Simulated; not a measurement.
## Sn$_{3}$Ge$_{2}$Te$_{5}$ (I4/mmm) at 2 levels of theory

One geometry, relaxed with PBE; plane waves with PAW potentials, scalar-relativistic. No spin polarisation. Gaps are the least over mesh and band path; pressure is positive in compression.

```
Sn Ge Te
1.0
    -2.21632    2.21632   15.64494
     2.21632   -2.21632   15.64494
     2.21632    2.21632  -15.64494
Sn Ge Te
3 2 5
Direct
  0.69913 0.69913 0.00000
  0.30087 0.30087 0.00000
  0.50000 0.50000 0.00000
  0.90045 0.90045 0.00000
  0.09955 0.09955 0.00000
  0.80468 0.80468 0.00000
  0.39984 0.39984 0.00000
  0.00000 0.00000 0.00000
  0.60016 0.60016 0.00000
  0.19532 0.19532 0.00000
```

```csv
level,cutoff (eV),k mesh,gap (eV),pressure (GPa)
PBE,420,12×12×12,0.17,0.0
```

Question: What comes out on the same cell with PBEsol?

Answer:
```tsv
level	cutoff (eV)	k mesh	gap (eV)	pressure (GPa)
PBEsol	420	12×12×12	0.14	-2.5
```

Spin-orbit coupling matters for the bands of heavy elements and is left out.

The structure comes from a generated guess; another structure or a mixture of phases may lie lower.

Wall-clock times with 10 atoms in the input, where recorded: PBE single point, 2.8 min; PBEsol single point, 3.3 min; PBE cell relaxation, 3.9 min. They ran on 4 threads of Intel Xeon at 2.6 GHz (Ice Lake). The times give a sense of scale, and aren't a controlled comparison. The hosts were shared with other jobs. The program was a development build.
